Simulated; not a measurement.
The calculation used DFT PBE, scalar-relativistic, plane waves, PAW. All cells share a 420 eV cutoff and Γ-centred k meshes spaced at most about 0.3 Å⁻¹ (about 0.25 or finer for metals, 2π included). No spin polarisation.

Temperature and zero-point effects are left out.

Question: Order these relaxed structures of Li₃ZrN₂ by energy, lowest first, with the energy over the lowest of them.
A.

Space group Imm2 (No. 44). a = 3.136 Å, b = 10.093 Å, c = 5.038 Å, α = 90.00°, β = 90.00°, γ = 90.00°
```
atom  site  symmetry       x       y       z
  Li    4d       m.. 0.5000  0.2645  0.2888
  Li    2b       mm2  0.5000  0.0000  0.6552
  Zr    2a       mm2  0.0000  0.0000  0.0855
   N    4d       m.. 0.5000  0.1356  0.9704
```

B.

Space group P-3m1 (No. 164). a = 3.309 Å, b = 3.309 Å, c = 5.738 Å, α = 90.00°, β = 90.00°, γ = 120.00°
```csv
atom,site,symmetry,x,y,z
Li,1b,-3m.,0.0000,0.0000,0.5000
Li,2d,3m.,0.3333,0.6667,0.6647
Zr,1a,-3m.,0.0000,0.0000,0.0000
N,2d,3m.,0.6667,0.3333,0.7500
```

Answer: B (0 meV/atom), A (37 meV/atom). Counting N atoms around Li and Zr (those within 1.25 times the shortest such distance or 1.15 times the sum of covalent radii, 1.27 where that leaves under three; a plus sign parts nearer from farther groups; the shortest distance is added where it exceeds 1.18 times the sum of covalent radii; a slash parts the counts of unlike sites): B has Li 3+1/6 from 2.4 Å, Zr 6; A has Li 2/3, Zr 4. Both come from invented guesses. The lowest form computed isn't among them: it has space group P4mm (No. 99), 14.6 Å³/atom and lies 37 meV/atom below the best shown.

Cells relaxed within their symmetry can be saddle points. Some types were kept out of the candidates beforehand, so the set may lack a known form.
